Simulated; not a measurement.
RbTbSe2: rattling a relaxed structure

The structure comes from a generated guess, relaxed at this level; another structure or a mixture of phases may lie lower.

Level of theory: DFT PBE, scalar-relativistic, plane waves, PAW, and for the lanthanide a 4f-in-core norm-conserving potential. Plane waves to 690 eV, a k mesh through Γ of 6×6×6 on the computed 4-atom cell and Gaussian smearing (0.02 eV); no spin polarisation.

The cell below (4 atoms, space group R-3m (No. 166)) is relaxed within its symmetry.

```
CELL_PARAMETERS angstrom
2.12853 1.22891 7.99227
-2.12853 1.22891 7.99227
0.00000 -2.45781 7.99227
ATOMIC_POSITIONS crystal
Rb 0.00000 0.00000 0.00000
Tb 0.50000 0.50000 0.50000
Se 0.23207 0.23207 0.23207
Se 0.76793 0.76793 0.76793
```

For the test a repeat of it with 8 atoms (edges 4.26, 7.37, 8.36 Å) was strained at random (σ = 1.5 % a component), the atoms were moved at random (σ = 0.10 Å), and all was relaxed again on a coarse 4×2×4 mesh (in the run’s order of axes) with 0.10 eV smearing, with no symmetry imposed.

Question: What happens?

Answer: It returns, within 1 meV/atom of the unmoved cell on that mesh and with the same symmetry when read at 0.1 Å (C2/m at 0.01 Å, so small strains and shifts remain). No instability shows in this cell; modes of other wave vectors, which need another repeat, aren't tested.

The lanthanide is trivalent by construction, without f bands, f moments or other valences.

Wall times, where recorded: PBE single point (8 atoms), 34 s; PBE cell relaxation (2 runs, 4 to 8 atoms), 60 s to 5.5 min each. They ran on one thread of Arm Neoverse V1. Launch command: `dft run input.yaml --threads 1 --pin off --max-ram 2816MiB --backend cpu --events-out ev --progress --plain --runs-dir out`. Each time covers all that its run computed. The hosts were shared with other jobs. The program was a development build.
